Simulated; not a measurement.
**Response of TiO to small distortions**

```
Ti O
1.0
     0.00000    2.14056    2.14056
     2.14056    0.00000    2.14056
     2.14056    2.14056    0.00000
Ti O
1 1
Direct
  0.00000 0.00000 0.00000
  0.50000 0.50000 0.50000
```

Atoms are numbered in the order listed.

The cell was built from the rocksalt type and relaxed in the same program, and has space group Fm-3m; it needn't be a known or the stable phase.

Computed with DFT, PBE, all-electron LAPW, scalar-relativistic.

Sampling and basis: a Γ-centred 14×14×14 k mesh, Fermi–Dirac smearing of 0.05 eV, basis error target 0.5 meV/atom, no spin polarisation.

The unchanged cell is at -0.02 GPa, so energy changes include a term −P ΔV where the volume moves.

In a metal, stresses and small energies carry noise from the k mesh.

x, y and z are the Cartesian axes of the cell as listed; fractional coordinates follow a strain, and an engineering shear is twice the off-diagonal strain component.

With this change (equal xy, yz and zx engineering shear strains of -3 %), what becomes of the energy and stress?

Energy change +2 meV/atom; stress change (xx, yy, zz, yz, xz, xy) 0.18, 0.18, 0.18, 0.79, 0.79, 0.79 GPa, compression positive.

With x and y strained by +3 %, z held: energy change +29 meV/atom; stress change (xx, yy, zz, yz, xz, xy) -14.24, -14.24, -4.82, 0.00, 0.00, 0.00 GPa, compression positive.

With atom 2 (O) moved by (0.0693, 0.0693, 0.0693) Å: energy change +25 meV/atom; stress change (xx, yy, zz, yz, xz, xy) 1.81, 1.81, 1.81, -0.62, -0.62, -0.62 GPa, compression positive; change of the force on O2 (-0.480, -0.480, -0.480) eV/Å.

What force constant does this one finite step give for O2 along its displacement (all its periodic images move with it)?

k = −ΔF·u/|u|² = 6.93 eV/Å², so the force pulls the atom back.

Cost: 4 timed runs behind this (inputs of 2 atoms) took 33 to 63 s of wall time each, on one thread (processor not recorded). The program was a development build.
